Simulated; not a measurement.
Density of states of a PbAu cell (elements on a bcc lattice, relaxed), per eV and atom, broadened by Gaussian smearing of width 0.1 eV and averaged over bins of 0.4 eV, from 8 eV under the Fermi level at most up to where the solved bands end.

Theory: DFT PBE, scalar-relativistic, plane waves, PAW.

Plane waves to 420 eV, a k mesh through Γ of 5×4×5 on the computed 16-atom cell and Gaussian smearing (0.10 eV); no spin polarisation.

```
Au Pb
1.0
     7.50767    0.82555    0.90255
     0.83485    7.58857    0.83833
     0.91013    0.83547    7.49702
Au Pb
8 8
Direct
  0.96523 0.50175 0.95938
  0.55567 0.51402 0.05642
  0.79030 0.27699 0.29168
  0.99970 0.52710 0.49903
  0.23054 0.74655 0.23872
  0.45893 0.50289 0.46515
  0.75725 0.68528 0.25662
  0.73942 0.74503 0.73058
  0.94809 0.99371 0.06120
  0.51683 0.94586 0.01513
  0.01697 0.97059 0.51715
  0.22779 0.32764 0.20483
  0.56149 0.99180 0.44854
  0.22397 0.25513 0.72349
  0.70433 0.32844 0.72788
  0.29676 0.68015 0.79737
```

| E − E_F (eV) | total | Au 5d | Pb 6p | Au 6s | Pb 6s |
| --- | --- | --- | --- | --- | --- |
| -7.85 | 0.383 | 0.054 | 0.022 | 0.012 | 0.292 |
| -7.45 | 0.060 | 0.010 | 0.003 | 0.002 | 0.045 |
| -7.05 | 0.000 | 0.000 | 0.000 | 0.000 | 0.000 |
| -6.65 | 0.022 | 0.006 | 0.003 | 0.011 | 0.002 |
| -6.25 | 0.277 | 0.090 | 0.033 | 0.123 | 0.025 |
| -5.85 | 0.335 | 0.186 | 0.045 | 0.085 | 0.014 |
| -5.45 | 1.182 | 0.901 | 0.098 | 0.142 | 0.030 |
| -5.05 | 1.860 | 1.627 | 0.109 | 0.072 | 0.039 |
| -4.65 | 1.707 | 1.509 | 0.113 | 0.043 | 0.030 |
| -4.25 | 1.305 | 1.118 | 0.119 | 0.034 | 0.024 |
| -3.85 | 1.772 | 1.537 | 0.164 | 0.034 | 0.026 |
| -3.45 | 2.527 | 2.281 | 0.155 | 0.039 | 0.037 |
| -3.05 | 1.690 | 1.448 | 0.138 | 0.046 | 0.046 |
| -2.65 | 0.886 | 0.610 | 0.150 | 0.069 | 0.047 |
| -2.25 | 0.554 | 0.217 | 0.202 | 0.089 | 0.036 |
| -1.85 | 0.450 | 0.124 | 0.203 | 0.077 | 0.032 |
| -1.45 | 0.386 | 0.075 | 0.202 | 0.064 | 0.031 |
| -1.05 | 0.418 | 0.068 | 0.240 | 0.061 | 0.030 |
| -0.65 | 0.430 | 0.057 | 0.272 | 0.045 | 0.029 |
| -0.25 | 0.410 | 0.047 | 0.269 | 0.038 | 0.025 |
| 0.15 | 0.415 | 0.044 | 0.270 | 0.043 | 0.025 |
| 0.55 | 0.439 | 0.040 | 0.285 | 0.047 | 0.028 |
| 0.95 | 0.354 | 0.030 | 0.234 | 0.039 | 0.019 |

The columns after the total are the largest Löwdin projections on the valence shells of the potentials, so they needn't add up, and the weight of a shell that a potential lacks goes to other orbitals. The cell has no gap on the mesh.

Spin-orbit coupling is left out, which matters for the bands of heavy elements.

Cost: 2 runs of about 8.9 core-minutes in all (earlier runs that led there not counted), on Intel Xeon 6975P-C (Granite Rapids) (shared hosts).